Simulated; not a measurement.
MoW₇: a bulk modulus from differences

The structure comes from a proposed guess, relaxed at this level; another structure or a mixture of phases may lie lower.

These are results of an electronic-structure code, DFT PBE, scalar-relativistic, plane waves, PAW, not measurements. Settings of the last relaxation (8-atom cell): 420 eV, 8×8×8 k points, Gaussian smearing of 0.10 eV, no spin polarisation.

```xyz
8
Lattice="-3.1801 3.1801 3.1801 3.1801 -3.1801 3.1801 3.1801 3.1801 -3.1801" Properties=species:S:1:pos:R:3 pbc="T T T"
Mo    0.0000    0.0000    0.0000
W     0.0000    3.1801    0.0000
W     1.5901    1.5901    1.5901
W     3.1801    0.0000    0.0000
W     1.5901   -1.5901    1.5901
W     0.0000    0.0000    3.1801
W    -1.5901    1.5901    1.5901
W     1.5901    1.5901   -1.5901
```

The cell was set to several volumes, with shape and atoms relaxed at each where symmetry leaves them free. Pressure is positive in compression, and energies count from the lowest row. No row has a gap on its mesh.

| row | V (Å³/atom) | P (GPa) | ΔE (meV/atom) |
| --- | --- | --- | --- |
| 1 | 14.151 | 50.13 | 270.5 |
| 2 | 14.633 | ? | ? |
| 3 | 15.115 | 21.16 | 60.1 |
| 4 | 15.598 | 9.73 | 14.2 |
| 5 | 16.080 | -0.01 | 0.0 |
| 6 | 16.563 | -8.28 | 12.9 |
| 7 | 17.045 | -15.31 | 48.9 |
| 8 | 17.688 | -23.11 | 126.6 |

Question: Find B = −V·ΔP/ΔV from rows 4 and 6 and from rows 1 and 3, and from the two its slope B′ and its value B0 at zero pressure.

Answer: Rows 4 and 6 give −(15.598 + 16.563)/2 × (-8.28 − (9.73))/(16.563 − 15.598) = 300.1 GPa at a mean pressure of 0.73 GPa. Rows 1 and 3 give −(14.151 + 15.115)/2 × (21.16 − (50.13))/(15.115 − 14.151) = 439.7 GPa at a mean pressure of 35.65 GPa. So B′ = (439.7 − 300.1)/(35.65 − (0.73)) = 4.00 and B0 = 300.1 − 4.00 × (0.73) = 297.2 GPa. A third-order Birch–Murnaghan fit to all the energies gives B0 = 298.5 GPa and B′ = 4.3.

Question: Estimate the pressure and energy of row 2.

Answer: From row 5, V0 = 16.080 × (1 + (-0.01)/297.2) = 16.079 Å³/atom. Murnaghan's form P = (B0/B′)·[(V0/V)^B′ − 1] gives (297.2/4.00) × [(16.079/14.633)^4.00 − 1] = 34.02 GPa; the computed pressure is 34.56 GPa, so the estimate is off by -0.54 GPa. The work of compression from row 3, with the mean of the two pressures, gives ΔE = 60.1 + (34.02 + 21.16)/2 × (15.115 − 14.633)/160.2 × 1000 = 143.1 meV/atom (1 eV/Å³ = 160.2 GPa); the computed value is 143.4 meV/atom.

These runs have no spin–orbit coupling, which can matter for W. All volumes keep the k mesh of the relaxed cell. A structure relaxed within its symmetry needn't be a true minimum.

Wall times with 8 atoms in the input, where recorded: PBE single point (7 runs), 20 to 37 s each; PBE cell relaxation (2 runs), 39 s to 2.1 min each. They ran on one thread of AMD EPYC 7R43 (Zen 3). Launch command: `dft run input.yaml --threads 1 --pin off --max-ram 2560MiB --backend cpu --events-out ev --progress --plain --runs-dir out`. Each time covers all that its run computed. The hosts were shared, and the program was a development build.
